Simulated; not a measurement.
**Lattice vibrations of HfTi₂O₆ at Γ**

The calculation used DFT PBE, scalar-relativistic, plane waves, PAW. Settings: 420 eV plane-wave cutoff, Γ-centred 6×6×4 mesh, fixed occupations. No spin polarisation. Phonons by linear response, acoustic sum rule imposed.

Relaxed structure:
```
CELL_PARAMETERS angstrom
5.17658 -2.90522 0.03663
5.17658 2.90522 0.03663
-0.04817 0.00000 6.47525
ATOMIC_POSITIONS crystal
Hf 0.49979 0.50021 0.50000
Ti 0.50008 0.99990 0.16237
Ti 0.00010 0.49992 0.83763
O 0.78186 0.78116 0.00034
O 0.42149 0.80084 0.32510
O 0.80053 0.42185 0.67490
O 0.19916 0.57851 0.67490
O 0.57815 0.19947 0.32510
O 0.21884 0.21814 0.99966
```

The cell was found from a structure generator's guess, not taken from experiment. Spin–orbit coupling is left out, which matters for heavy elements. Modes under 40 cm⁻¹ are poorly fixed.

Optical modes at Γ (transverse, no macroscopic field):
```csv
frequency (meV),degeneracy,IR intensity of the level ((D/Å)²/amu)
2.7,1,0.00
8.0,1,0.00
8.6,1,0.00
19.2,1,0.12
19.8,1,0.00
20.4,1,0.07
24.8,1,1.01
32.2,1,2.02
32.3,1,0.20
32.4,1,0.97
34.8,1,0.00
34.8,1,0.00
41.8,1,0.00
44.6,1,0.08
51.6,1,0.22
53.3,1,3.78
55.4,1,0.00
63.5,1,0.76
78.4,1,105.65
81.7,1,124.89
83.4,1,109.10
84.4,1,20.20
116.5,1,0.60
117.4,1,0.00
```

All 24 optical modes at Γ are real: no displacement of atoms at fixed cell lowers the energy to second order. Strains and modes at other wave vectors aren't tested by this run.

| Property | Result |
| --- | --- |
| Electronic dielectric constant ε∞ (principal values) | 3.15, 3.27, 3.30 |
| Static dielectric constant ε0 (principal values) | 6.1, 6.8, 7.1 |
| Refractive index √ε∞, mean | 1.80 |
| Kohn–Sham gap on the mesh | 3.71 eV |
| Cost | 12 min on 4 threads of Arm Neoverse V1, on a shared host, peak memory 3.3 GiB |

Born effective charges (e):
```csv
atom,Z*xx,Z*yy,Z*zz,mean
Hf (atom 1),5.48,3.83,5.03,4.78
Ti (atom 2),4.17,5.29,4.86,4.77
O (atom 4),-0.66,-4.34,-2.44,-2.48
O (atom 5),-3.15,-1.43,-2.44,-2.34
```
